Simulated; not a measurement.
# Al2O3: the cost of one run

Computed with an electronic-structure code (DFT PBE, scalar-relativistic, plane waves, PAW, unless a step's input says otherwise).

### Step 1. The structure to begin with

Symmetry: R32, No. 155, trigonal system. Conventional cell: a = 4.105 Å, b = 4.105 Å, c = 7.399 Å, α = 90.00°, β = 90.00°, γ = 120.00°. Al (site symmetry 3) has 6 O at 1.84 to 1.85 Å as nearest neighbours. Around O (site symmetry 2) lie 4 Al at 1.84 to 1.85 Å.

Structure file:

```xyz
5
Lattice="2.0526 1.1851 2.4665 -2.0526 1.1851 2.4665 0.0000 -2.3702 2.4665" Properties=species:S:1:pos:R:3 pbc="T T T"
Al    0.0000    0.0000    2.4787
Al    0.0000    0.0000    4.9208
O    -1.3906    0.0000    3.6997
O     0.6953   -1.2043    3.6997
O     0.6953    1.2043    3.6997
```

Recipe of the guess: 4-, 6-connected net, the two elements on its two kinds of vertex (R32, No. 155). Its size is a rough estimate.

### Step 2. The guess as it stands, on a coarse mesh

Input file input.yaml:

```yaml
crystal:
  lattice:
    - [2.0526288, 1.18508579, 2.46649778]
    - [-2.0526288, 1.18508579, 2.46649778]
    - [0.0, -2.37017158, 2.46649778]
  atoms:
    - { symbol: Al, position: [0.334977, 0.334977, 0.334977] }
    - { symbol: Al, position: [0.665023, 0.665023, 0.665023] }
    - { symbol: O, position: [0.161273, 0.838727, 0.5] }
    - { symbol: O, position: [0.5, 0.161273, 0.838727] }
    - { symbol: O, position: [0.838727, 0.5, 0.161273] }
basis:
  ecutwfc: 420
kpoints:
  mp_grid: { grid: [6, 6, 6] }
hamiltonian:
  xc: pbe
scf:
  occupations: { method: gaussian, width: 0.1 }
  lower_state_search: "off"
output:
  forces: true
  stress: true
  eigenvalues: true
```

On the command line:

```console
> dft run input.yaml --threads 1 --pin off --max-ram 2560MiB --backend cpu --events-out ev --progress --plain --runs-dir out
```

What time and memory should one allow on 1 thread of Arm Neoverse V1, shared host?

About 1.9 s, with a peak of 0.28 GiB.
